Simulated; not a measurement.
## Al4SbN3 (ordering on zincblende): the band gap by level of theory

All numbers come from a PAW code. No magnetic order and no zero-point or thermal motion; the cell was built from a prototype and may be hypothetical.

Al4SbN3, ordered on the zincblende lattice (Pmm2) with 8 atoms a cell (no longer in that coordination), relaxed with r2SCAN. The symmetry is Pmm2 (No. 25, orthorhombic); conventional cell a = 3.108 Å, b = 7.219 Å, c = 4.791 Å, 13.44 Å³ an atom. N is surrounded by 4 Al at 1.88–2.13 Å; Al is surrounded by 3 N at 1.88–1.91 Å and 1 Sb at 2.61 Å; N is surrounded by 4 Al at 1.91–1.93 Å; Al is surrounded by 4 N at 1.93–1.95 Å; Sb is surrounded by 6 Al at 2.61–2.98 Å and 2 Sb at 3.11 Å; Al is surrounded by 2 N at 2.13 Å and 4 Sb at 2.73–2.98 Å.

```
N Al Sb
1.0
     3.10758    0.00000    0.00000
     0.00000    7.21933    0.00000
     0.00000    0.00000    4.79126
N Al Sb
3 4 1
Cartesian
  0.0000 1.4800 0.0827
  1.5538 0.0000 2.5051
  0.0000 5.7393 0.0827
  1.5538 1.3777 3.8251
  0.0000 0.0000 1.3574
  1.5538 5.8416 3.8251
  0.0000 3.6097 0.2235
  1.5538 3.6097 2.4721
```

Relaxed lattice by functional, symmetry kept:
```
functional  k mesh  a (Å)  b (Å)  c (Å)  volume (Å³/atom)
       PBE   8×4×6  3.132  7.286  4.823             13.76
    r2SCAN   8×4×6  3.108  7.219  4.791             13.44
```

Band edges at fixed r2SCAN geometry:
```tsv
level	k mesh	gap (eV)	kind	edges	least direct gap (eV)	rough cost
PBE	8×4×6	none (overlap 3.30)	–	–	–	30 core-seconds
PBE+SOC	8×4×6	none (overlap 3.30)	–	–	–	110 core-seconds
r2SCAN	8×4×6	none (overlap 3.58)	–	–	–	40 core-seconds
```
All runs use a smearing of 0.02 eV.
Wave cutoffs: 420 eV, 500 eV (r2SCAN).
Points off the special ones are mesh points or PBE's searched band edges, reused at the other levels.
Costs come from shared machines and give only the order; PBE's includes the band path. The runs had 4 threads of Intel(R) Xeon(R) Platinum 8259CL CPU @ 2.50GHz (Skylake/Cascade Lake), with other jobs on the host.

With r2SCAN the bands overlap by 3.58 eV (counted from 1, band 21 peaks at R–T (0.90 of the way from R) and band 22 bottoms out at Γ–X (0.40 of the way from Γ)): no gap. With PBE+SOC the bands overlap by 3.30 eV (counted from 1, band 42 peaks at R–T (0.90 of the way from R) and band 43 bottoms out at Γ–X (0.40 of the way from Γ)): no gap.

No level opens a gap, but no hybrid is among them, and semilocal functionals can close a real gap.

Only the levels marked +SOC include spin-orbit coupling.

Where bands overlap the cell is a metal at that level, and these k meshes limit energies, forces and stress.
